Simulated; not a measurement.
Level of theory: DFT PBE, scalar-relativistic, plane waves, PAW. All cells share a 420 eV cutoff and Γ-centred k meshes spaced at most about 0.3 Å⁻¹ (about 0.25 or finer for metals, 2π included). Spin is collinear in cells that carry moments; the others ran without spin or lost their moments.

Temperature and zero-point effects are left out.

Two relaxed structures of Sc₄S₃:

A. (parallel moments up to 0.2 μB)

```xyz
7
Lattice="3.5295 0.0000 0.0000 -1.7647 3.0566 0.0000 0.0000 0.0000 12.5100" Properties=species:S:1:pos:R:3 pbc="T T T"
Sc    0.0000    2.0377    4.7024
Sc    1.7647    1.0189    7.8076
Sc    1.7647    1.0189   11.2346
Sc    0.0000    2.0377    1.2754
S     0.0000    0.0000    2.9771
S     0.0000    0.0000    9.5329
S     0.0000    0.0000    6.2550
```

B. (no moments)

```xyz
7
Lattice="5.1432 0.0000 0.0000 0.0000 5.1432 0.0000 0.0000 0.0000 5.1432" Properties=species:S:1:pos:R:3 pbc="T T T"
Sc    0.0000    0.0000    0.0000
Sc    2.5716    0.0000    2.5716
Sc    2.5716    2.5716    0.0000
Sc    0.0000    2.5716    2.5716
S     2.5716    0.0000    0.0000
S     0.0000    2.5716    0.0000
S     0.0000    0.0000    2.5716
```

Task: Which would you expect to be lower, and how large is the difference?

Result: B is lower, by 31 meV/atom. A has space group P-3m1 (No. 164), 19.3 Å³/atom and no gap on its mesh; B has space group Pm-3m (No. 221), 19.4 Å³/atom and no gap. Counting S atoms around Sc (those within 1.25 times the shortest such distance or 1.15 times the sum of covalent radii, 1.27 where that leaves under three; a slash parts the counts of unlike sites), A has Sc 3/6 and B has Sc 4/6. Their magnetic states differ too. Both come from invented guesses. The lowest form computed isn't among them: it has space group R-3m (No. 166), 19.1 Å³/atom and lies 48 meV/atom below the best shown.

The magnetic state reached may not be the lowest. Cells relaxed within their symmetry can be saddle points. Some structure types and database cells were kept out of the candidates from the start, so a known form may be missing.
